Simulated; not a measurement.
Level of theory: DFT PBE, scalar-relativistic, plane waves, PAW.

Levels along Γ–X–S–Y–Γ–Z–U–R–T–Z | X–U | Y–T | S–R, in eV from the Fermi level, sorted by energy at each point. Points in fractions of the primitive reciprocal vectors: Γ (0.000 0.000 0.000), X (0.500 0.000 0.000), S (0.500 0.500 0.000), Y (0.000 0.500 0.000), Z (0.000 0.000 0.500), U (0.500 0.000 0.500), R (0.500 0.500 0.500), T (0.000 0.500 0.500).
```tsv
point	k (1/Å, with 2π)	band 61	band 62	band 63	band 64	band 65	band 66	band 67
Γ	0.000	-2.34	-1.35	-1.29	-0.87	0.68	0.81	2.98
-	0.077	-2.36	-1.40	-1.19	-0.88	0.79	0.84	3.01
-	0.154	-2.42	-1.52	-0.93	-0.87	0.93	1.09	2.83
-	0.231	-2.47	-1.70	-0.83	-0.56	1.03	1.52	2.39
-	0.308	-2.49	-1.90	-0.73	-0.13	1.03	2.04	2.06
-	0.386	-2.47	-2.08	-0.56	0.35	0.78	1.99	2.39
-	0.463	-2.42	-2.23	-0.32	0.38	0.85	1.89	2.11
X	0.540	-2.34	-2.34	0.00	0.00	1.37	1.37	2.26
-	0.659	-2.25	-2.25	-0.03	-0.03	0.91	0.91	2.73
-	0.779	-2.04	-2.04	-0.29	-0.29	0.54	0.54	2.86
-	0.899	-1.80	-1.80	-0.74	-0.74	0.52	0.52	2.24
-	1.018	-1.67	-1.67	-1.08	-1.08	0.52	0.52	1.60
-	1.138	-1.71	-1.71	-1.30	-1.30	0.49	0.49	1.07
-	1.258	-1.80	-1.80	-1.55	-1.55	0.49	0.49	0.75
S	1.377	-1.78	-1.78	-1.78	-1.78	0.57	0.57	0.57
-	1.454	-1.84	-1.84	-1.74	-1.74	0.44	0.44	0.73
-	1.531	-1.94	-1.94	-1.70	-1.70	0.32	0.32	0.92
-	1.609	-2.05	-2.05	-1.64	-1.64	0.20	0.20	1.14
-	1.686	-2.19	-2.19	-1.56	-1.56	0.07	0.07	1.39
-	1.763	-2.33	-2.33	-1.51	-1.51	-0.04	-0.04	1.66
-	1.840	-2.40	-2.40	-1.50	-1.50	-0.11	-0.11	1.91
Y	1.917	-2.40	-2.40	-1.51	-1.51	-0.12	-0.12	2.03
-	2.037	-2.47	-2.16	-1.19	-1.13	-0.39	0.18	1.62
-	2.156	-2.37	-1.61	-0.83	-0.62	-0.34	0.57	1.15
-	2.276	-2.27	-1.09	-0.93	-0.56	0.33	0.79	0.99
-	2.396	-2.18	-1.11	-1.01	-0.61	0.70	0.96	1.27
-	2.515	-1.98	-1.42	-1.25	-0.73	0.73	1.51	1.68
-	2.635	-1.96	-1.56	-1.33	-0.84	0.70	1.06	2.52
Γ	2.754	-2.34	-1.35	-1.29	-0.87	0.68	0.81	2.98
-	2.827	-2.19	-1.39	-1.19	-0.87	0.73	0.83	2.93
-	2.899	-1.92	-1.52	-0.92	-0.85	0.88	0.90	2.78
-	2.972	-1.71	-1.69	-0.79	-0.56	1.01	1.05	2.51
-	3.045	-1.95	-1.56	-0.69	-0.17	1.08	1.16	2.26
-	3.117	-2.12	-1.53	-0.53	0.25	0.80	1.35	1.91
-	3.190	-1.92	-1.59	-0.30	0.40	0.68	1.52	1.57
Z	3.262	-1.72	-1.72	0.01	0.01	1.10	1.10	1.81
-	3.339	-1.69	-1.69	-0.01	-0.01	1.15	1.15	1.82
-	3.417	-1.60	-1.60	-0.05	-0.05	1.28	1.28	1.84
-	3.494	-1.46	-1.46	-0.07	-0.07	1.48	1.48	1.86
-	3.571	-1.34	-1.34	0.02	0.02	1.74	1.74	1.87
-	3.648	-1.28	-1.28	0.26	0.26	1.86	1.86	2.06
-	3.725	-1.27	-1.27	0.56	0.56	1.80	1.80	2.39
U	3.802	-1.28	-1.28	0.73	0.73	1.73	1.73	2.63
-	3.922	-1.20	-1.20	0.81	0.81	1.39	1.39	1.90
-	4.041	-1.01	-1.01	0.79	0.79	0.86	0.86	1.11
-	4.161	-0.95	-0.95	-0.04	-0.04	0.44	0.44	1.38
-	4.281	-1.28	-1.28	-0.94	-0.94	0.67	0.67	1.77
-	4.400	-1.75	-1.75	-1.69	-1.69	1.19	1.19	2.18
-	4.520	-2.22	-2.22	-2.13	-2.13	1.80	1.80	2.52
R	4.639	-2.34	-2.34	-2.34	-2.34	2.41	2.41	2.41
-	4.716	-2.35	-2.35	-2.33	-2.33	2.20	2.20	2.28
-	4.794	-2.36	-2.36	-2.34	-2.34	1.90	1.90	2.00
-	4.871	-2.37	-2.37	-2.33	-2.33	1.61	1.61	1.71
-	4.948	-2.37	-2.37	-2.29	-2.29	1.35	1.35	1.36
-	5.025	-2.36	-2.36	-2.19	-2.19	0.97	0.97	1.15
-	5.102	-2.35	-2.35	-2.09	-2.09	0.65	0.65	1.02
T	5.179	-2.35	-2.35	-2.04	-2.04	0.52	0.52	0.97
-	5.299	-2.08	-2.08	-1.96	-1.96	0.63	0.63	0.90
-	5.419	-1.86	-1.86	-1.56	-1.56	0.75	0.75	1.01
-	5.538	-1.73	-1.73	-1.17	-1.17	0.65	0.65	1.63
-	5.658	-1.67	-1.67	-0.78	-0.78	0.56	0.56	2.45
-	5.777	-1.67	-1.67	-0.36	-0.36	0.54	0.54	2.80
-	5.897	-1.71	-1.71	-0.05	-0.05	0.76	0.76	2.24
Z	6.017	-1.72	-1.72	0.01	0.01	1.10	1.10	1.81
X	6.017	-2.34	-2.34	0.00	0.00	1.37	1.37	2.26
-	6.089	-2.33	-2.33	0.03	0.03	1.41	1.41	2.22
-	6.162	-2.26	-2.26	0.13	0.13	1.53	1.53	2.09
-	6.234	-2.10	-2.10	0.28	0.28	1.72	1.72	1.92
-	6.307	-1.85	-1.85	0.47	0.47	1.75	1.75	1.95
-	6.379	-1.58	-1.58	0.64	0.64	1.65	1.65	2.21
-	6.452	-1.36	-1.36	0.72	0.72	1.67	1.67	2.48
U	6.524	-1.28	-1.28	0.73	0.73	1.73	1.73	2.63
Y	6.524	-2.40	-2.40	-1.51	-1.51	-0.12	-0.12	2.03
-	6.597	-2.38	-2.38	-1.55	-1.55	-0.12	-0.12	1.70
-	6.670	-2.32	-2.32	-1.65	-1.65	-0.10	-0.10	1.38
-	6.742	-2.26	-2.26	-1.78	-1.78	-0.04	-0.04	1.14
-	6.815	-2.26	-2.26	-1.91	-1.91	0.11	0.11	0.98
-	6.887	-2.31	-2.31	-1.98	-1.98	0.31	0.31	0.90
-	6.960	-2.34	-2.34	-2.02	-2.02	0.47	0.47	0.92
T	7.032	-2.35	-2.35	-2.04	-2.04	0.52	0.52	0.97
S	7.032	-1.78	-1.78	-1.78	-1.78	0.57	0.57	0.57
-	7.105	-1.81	-1.81	-1.81	-1.81	0.63	0.63	0.63
-	7.178	-1.90	-1.90	-1.90	-1.90	0.81	0.81	0.81
-	7.250	-2.01	-2.01	-2.01	-2.01	1.08	1.08	1.08
-	7.323	-2.13	-2.13	-2.13	-2.13	1.41	1.41	1.41
-	7.395	-2.24	-2.24	-2.24	-2.24	1.78	1.78	1.78
-	7.468	-2.31	-2.31	-2.31	-2.31	2.17	2.17	2.17
R	7.540	-2.34	-2.34	-2.34	-2.34	2.41	2.41	2.41
```

The cell has space group Pnma, 8 atoms and 128 electrons in the valence of the PAW potentials, and holds 2 elements, among them Ge; it is relaxed at this level.

Cutoff 420 eV, k mesh 6×8×6. No spin polarisation.

Q: Which material gives these bands?

A: GePt, conventional cell a = 5.818 Å, b = 3.752 Å, c = 6.185 Å, α = 90.00°, β = 90.00°, γ = 90.00°. Other compounds weren't ruled out.

Spin-orbit coupling is left out, which matters for the bands of heavy elements.

The cell was reached from a generator's guess, though it ends in a space group that the part of the Crystallography Open Database at hand lists for this formula.

Wall times with 8 atoms in the input, where recorded: PBE cell relaxation (2 runs), 8.9 to 74 s each; PBE single point, 93 s. They ran on one thread of AMD EPYC 9R45 (Zen 5). Launch command: `dft run input.yaml --threads 1 --pin off --max-ram 2560MiB --backend cpu --events-out ev --progress --plain --runs-dir out`. The times give a sense of scale, and aren't a controlled comparison. The hosts were shared, and the program was a development build.
